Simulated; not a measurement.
Theory: DFT PBE, scalar-relativistic, plane waves, PAW, and for the lanthanide a 4f-in-core norm-conserving potential. All cells share a 690 eV cutoff and Γ-centred k meshes spaced about 0.3 Å⁻¹ or finer (0.25 for metals, 2π included). No spin polarisation.

This relaxed Ho₃N cell comes from a structure search over trial cells.

```
CELL_PARAMETERS angstrom
-1.77164 1.77164 7.07716
1.77164 -1.77164 7.07716
1.77164 1.77164 -7.07716
ATOMIC_POSITIONS crystal
Ho 0.66355 0.66355 0.00000
Ho 0.33645 0.33645 0.00000
Ho 0.00000 0.00000 0.00000
N 0.50000 0.50000 0.00000
```

**Question.** Is it a true minimum?

**Answer.** As far as tested, yes. The phonons at Γ show no imaginary mode. (Phonon run: 14×14×14 k mesh, Gaussian smearing of 0.10 eV.) After random moves of the atoms it relaxes back. Other q points weren't tested. The optical modes at Γ run from 94 to 361 cm⁻¹. Around Ho on a site of symmetry 4mm lie 1 N at 2.31 Å and 12 Ho at 3.41–3.54 Å; Ho on a site of symmetry 4/mmm is surrounded by 4 N at 2.51 Å and 12 Ho at 3.41–3.54 Å; around N lie 2 Ho at 2.31 Å and 4 Ho at 2.51 Å.

Phonons of metals hang on the k mesh and the smearing.

The lanthanide is trivalent by construction, without f bands, f moments or other valences.

Wall time of the runs, where recorded: PBE cell relaxation (4 atoms), 5.1 min on one thread; PBE phonon run, 13 min on 3 threads. They ran on Intel Xeon at 2.7 GHz. Each time covers all that its run computed. The hosts were shared with other jobs. The program was a development build.
